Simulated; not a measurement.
Computed with DFT PBE, scalar-relativistic, plane waves, PAW. All cells share a 420 eV cutoff and Γ-centred k meshes spaced about 0.3 Å⁻¹ or finer (0.25 for metals, 2π included). No spin polarisation.

Relaxed structures of Hf₃Ge, with energies over the first row. Coordination counts Hf atoms around Ge (those within 1.25 times the shortest such distance or 1.15 times the sum of covalent radii; a plus sign parts nearer from farther groups).

| # | form | sites | V (Å³/atom) | coordination | ΔE (meV/atom) |
| --- | --- | --- | --- | --- | --- |
| 1 | Cmcm | Hf 4c, 8f; Ge 4c | 20.6 | Ge 8+1 | 0 |
| 2 | Cu3Au (L1_2) type, Pm-3m | Hf 3c; Ge 1a | 20.0 | Ge 12 | 174 |

A further structure, relaxed alike:

Space group P4/mmm (No. 123). a = 3.550 Å, b = 3.550 Å, c = 6.426 Å, α = 90.00°, β = 90.00°, γ = 90.00°
```
atom  site  symmetry       x       y       z
  Hf    2h       4mm  0.5000  0.5000  0.7734
  Hf    1b     4/mmm  0.0000  0.0000  0.5000
  Ge    1a     4/mmm  0.0000  0.0000  0.0000
```

Question: Place it among the others.

Answer: It falls between rows 1 and 2, 153 meV/atom above row 1, with space group P4/mmm (No. 123) and 20.2 Å³/atom. Counting Hf atoms around Ge, this cell has Ge 8+2 and row 1 has Ge 8+1. Hf on a site of symmetry 4mm is surrounded by 4 Ge at 2.90 Å, 5 Hf at 2.91–3.06 Å and 5 Hf at 3.51–3.55 Å; around Hf on a site of symmetry 4/mmm lie 8 Hf at 3.06 Å, 2 Ge at 3.21 Å and 4 Hf at 3.55 Å; Ge is surrounded by 8 Hf at 2.90 Å, 2 Hf at 3.21 Å and 4 Ge at 3.55 Å.

For metals, differences of a few meV/atom aren't resolved. These runs have no spin–orbit coupling, which can matter for Hf. With atoms moved at random, row 1 came back. Row 2 and the further cell had no clear such test and can be saddle points.

Wall time of the runs, where recorded: PBE cell relaxation (3 runs, 4 to 8 atoms), 23 s to 4.3 min each on one thread; PBE phonon run, 12 min on 3 threads. They ran on Intel Xeon 6975P-C (Granite Rapids). Launch command of the longest: `dft run input.yaml --threads 3 --pin off --max-ram 7680MiB --backend cpu --events-out ev --progress --plain --runs-dir out`. This isn't a like-for-like benchmark. The hosts were shared, so the times are rough. The program was a development build.
